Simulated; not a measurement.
Level of theory: DFT PBE, scalar-relativistic, plane waves, PAW. Plane waves to 420 eV, a 4×4×4 mesh through Γ for the 12-atom cell and 0.02 eV Gaussian smearing; no spin polarisation.

Formation energies are uncorrected and count from the elements' standard states at the same level.

Question: Suggest a trial structure for an orthorhombic semiconductor that holds S and 2 more elements, with a gap near 3.0 eV, a formation energy near −1.23 eV/atom and about 22 Å³ per atom, in a cell of 12 atoms. Its symmetry should be Cmc2_1 (No. 36).

Answer: Mg₂ZnS₃, space group Cmc2_1 (No. 36). Around Mg lie 4 S at 2.46–2.47 Å; Zn is surrounded by 4 S at 2.36–2.37 Å; S on a site of symmetry m is surrounded by 2 Zn at 2.36–2.37 Å and 2 Mg at 2.46 Å; S on a site of symmetry 1 is surrounded by 1 Zn at 2.37 Å and 3 Mg at 2.46–2.47 Å.

Space group Cmc2_1 (No. 36). a = 11.955 Å, b = 6.901 Å, c = 6.434 Å, α = 90.00°, β = 90.00°, γ = 90.00°
| atom | site | symmetry | x | y | z |
| --- | --- | --- | --- | --- | --- |
| Mg | 8b | 1 | 0.8349 | 0.6687 | 0.5037 |
| Zn | 4a | m.. | 0.0000 | 0.1634 | 0.5048 |
| S | 4a | m.. | 0.0000 | 0.8441 | 0.3730 |
| S | 8b | 1 | 0.8384 | 0.3285 | 0.3873 |

The volume per atom is 22.12 Å³ and the density is 2.63 g/cm³. The energy over the elements is −1.226 eV/atom and the gap on the 4×4×4 mesh of the 12-atom cell is 2.97 eV.

The cell was found from a proposed guess, not taken from experiment. The answer needn't be unique; the calculation gave this one.

Kohn–Sham gaps at this level usually fall short of measured ones. The reference form of S is held partly by dispersion forces, which this level lacks. A later test with randomly moved atoms came back to the same energy, though modes that don't fit the test's cell weren't probed.

Run times: of two of the runs behind this (PBE cell relaxation; inputs of 12 atoms), the shorter took 20 s of wall time and the longer 66 s, on one thread of Intel Xeon Platinum 8375C (Ice Lake). Launch command: `dft run input.yaml --threads 1 --pin off --max-ram 2560MiB --backend cpu --events-out ev --progress --plain --runs-dir out`. The hosts were shared, and the program was a development build.
